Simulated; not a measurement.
## GdIn3 (AuCu3-type structure)

Level of theory: DFT, PBE+U (U_eff = 6 eV on Gd 4f), scalar-relativistic, collinear spin; plane waves to 420 eV with PAW datasets, Γ-centred 6×6×3 mesh, 0.05 eV Gaussian smearing. The datasets are the program's generated set soft_2.

```
CELL_PARAMETERS angstrom
4.67213 0.00000 0.00000
0.00000 4.67213 4.67213
0.00000 0.00000 9.34425
ATOMIC_POSITIONS crystal
Gd 0.00000 0.00000 0.00000
In 0.00000 0.50000 0.00000
In 0.50000 0.50000 0.75000
In 0.50000 0.00000 0.25000
Gd 0.00000 0.00000 0.50000
In 0.00000 0.50000 0.50000
In 0.50000 0.50000 0.25000
In 0.50000 0.00000 0.75000
```

The cell came from substitution into a structure type; no database entry of this phase was matched, which doesn't show that none exists.

Magnetic state: antiferromagnetic, site spin moments Gd 7.19, -7.19 μB.

The cell has space group Pm-3m (read at 0.01 Å). In it the stress is -0.05, -0.01, -0.01, 0.00, 0.00, 0.00 GPa and the largest force component 0.000 eV/Å. Each change below starts from this cell, without further relaxation. Stress is in GPa, positive in compression, in the order xx, yy, zz, yz, xz, xy; energies are counted from the cell above and are free energies with the smearing's entropy, which match forces and stress in a metal.

**Question.** What happens when atom 2 (In) is moved by 0.20 Å along y?

**Answer.** The energy changes by 84.6 meV per cell, and the force on it along the shift is -0.851 eV/Å (−F/u = 4.25 eV/Å²). Stress: 0.05, 0.20, 0.27, 0.00, 0.00, 0.00. Spin moments: Gd 7.17, -7.17 μB.
```tsv
atom	Fx (eV/Å)	Fy	Fz
Gd1	0.000	0.278	0.271
In2	0.000	-0.851	0.000
In3	0.000	-0.042	0.006
In4	0.000	0.118	0.000
Gd5	0.000	0.278	-0.271
In6	0.000	0.080	0.000
In7	0.000	-0.042	-0.006
In8	0.000	0.181	0.000
```
In a harmonic crystal the energy would rise by −½F·u = ½ × 4.25 × 0.20² eV = 85.1 meV, which matches.

**Question.** What stress follows from an engineering strain of -1 % in xy, atoms carried along?

**Answer.** -0.03, 0.00, -0.03, 0.00, 0.00, 0.31 GPa; the energy changes by 2.0 meV per cell.
The change of the stress over the strain gives a clamped-atom stiffness of about 31 GPa for this component.
In a harmonic crystal the energy would rise by V(½Cε² − σ₀ε), with σ₀ the stress of the unstrained cell, = 2.0 meV, which matches.

Scalar-relativistic only: spin–orbit splittings of the heavy atoms' levels are missing. The run wasn't fully tested for a lower electronic state. Site moments are of spin, integrated over atomic spheres.

Cost: 3 timed runs behind this (inputs of 8 atoms) took 48 s to 4.9 min of wall time each, on 2 threads of Arm Neoverse V2. Launch command: `dft run input.yaml --threads 2 --pin off --max-ram 2662MiB --backend cpu --events-out ev --progress --plain --runs-dir out`. The hosts were shared, so the times are rough. The program was a development build.
